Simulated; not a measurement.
All numbers below come from an electronic-structure code, DFT PBE, scalar-relativistic, plane waves, PAW. Settings: cutoff 420 eV, Γ-centred meshes spaced at most about 0.3 Å⁻¹, and about 0.25 Å⁻¹ or finer for metals (2π included), Gaussian smearing. Collinear spin in cells that started with moments and kept them past the coarse steps, no spin elsewhere.

These are static total energies at zero pressure. All come from trial cells, and lower structures may exist.

Question: Order these relaxed structures of MgSi₄N by energy, lowest first, with the energy over the lowest of them.
A.

```cif
data_structure
_symmetry_space_group_name_H-M 'P6/mmm'
_symmetry_Int_Tables_number 191
_cell_length_a 4.2479
_cell_length_b 4.2479
_cell_length_c 5.5821
_cell_angle_alpha 90.000
_cell_angle_beta 90.000
_cell_angle_gamma 120.000
_cell_volume 87.23
loop_
_atom_site_label
_atom_site_type_symbol
_atom_site_symmetry_multiplicity
_atom_site_Wyckoff_symbol
_atom_site_fract_x
_atom_site_fract_y
_atom_site_fract_z
_atom_site_occupancy
Mg1 Mg 1 b 0.00000 0.00000 0.50000 1
Si1 Si 4 h 0.33333 0.66667 0.78872 1
N1 N 1 a 0.00000 0.00000 0.00000 1
```

B.

```cif
data_structure
_symmetry_space_group_name_H-M 'P-43m'
_symmetry_Int_Tables_number 215
_cell_length_a 4.8989
_cell_length_b 4.8989
_cell_length_c 4.8989
_cell_angle_alpha 90.000
_cell_angle_beta 90.000
_cell_angle_gamma 90.000
_cell_volume 117.57
loop_
_atom_site_label
_atom_site_type_symbol
_atom_site_symmetry_multiplicity
_atom_site_Wyckoff_symbol
_atom_site_fract_x
_atom_site_fract_y
_atom_site_fract_z
_atom_site_occupancy
Mg1 Mg 1 a 0.00000 0.00000 0.00000 1
Si1 Si 4 e 0.71490 0.71490 0.71490 1
N1 N 1 b 0.50000 0.50000 0.50000 1
```

C.

```cif
data_structure
_symmetry_space_group_name_H-M 'P6/mmm'
_symmetry_Int_Tables_number 191
_cell_length_a 4.6394
_cell_length_b 4.6394
_cell_length_c 8.4736
_cell_angle_alpha 90.000
_cell_angle_beta 90.000
_cell_angle_gamma 120.000
_cell_volume 157.95
loop_
_atom_site_label
_atom_site_type_symbol
_atom_site_symmetry_multiplicity
_atom_site_Wyckoff_symbol
_atom_site_fract_x
_atom_site_fract_y
_atom_site_fract_z
_atom_site_occupancy
Mg1 Mg 1 a 0.00000 0.00000 0.00000 1
Si1 Si 2 e 0.00000 0.00000 0.69315 1
Si2 Si 2 c 0.33333 0.66667 0.00000 1
N1 N 1 b 0.00000 0.00000 0.50000 1
```

D.

```cif
data_structure
_symmetry_space_group_name_H-M 'F-43m'
_symmetry_Int_Tables_number 216
_cell_length_a 7.0470
_cell_length_b 7.0470
_cell_length_c 7.0470
_cell_angle_alpha 90.000
_cell_angle_beta 90.000
_cell_angle_gamma 90.000
_cell_volume 349.95
loop_
_atom_site_label
_atom_site_type_symbol
_atom_site_symmetry_multiplicity
_atom_site_Wyckoff_symbol
_atom_site_fract_x
_atom_site_fract_y
_atom_site_fract_z
_atom_site_occupancy
Mg1 Mg 4 a 0.00000 0.00000 0.00000 1
Si1 Si 16 e 0.87554 0.37554 0.87554 1
N1 N 4 d 0.25000 0.25000 0.75000 1
```

Answer: A (0 meV/atom), C (24 meV/atom), B (115 meV/atom), D (188 meV/atom). Forms: A P6/mmm; C P6/mmm; B P-43m; D F-43m. A holds Si–Si nets (shortest 2.36 Å); D holds Si–Si bonds in all directions (shortest 2.48 Å) (bonds between like non-metal atoms; other contacts aren't counted). Even the lowest lies +0.73 eV/atom against the elements.

Cells relaxed within their symmetry can be saddle points. Some candidate types were left out of the draw beforehand, so a known form may be missing.

Cost: 4 of the runs behind this (PBE cell relaxation; inputs of 6 atoms) took 32 s to 1.9 min of wall time each, on one thread of Arm Neoverse V2. Launch command: `dft run input.yaml --threads 1 --pin off --max-ram 2560MiB --backend cpu --events-out ev --progress --plain --runs-dir out`. The hosts were shared, and the program was a development build.
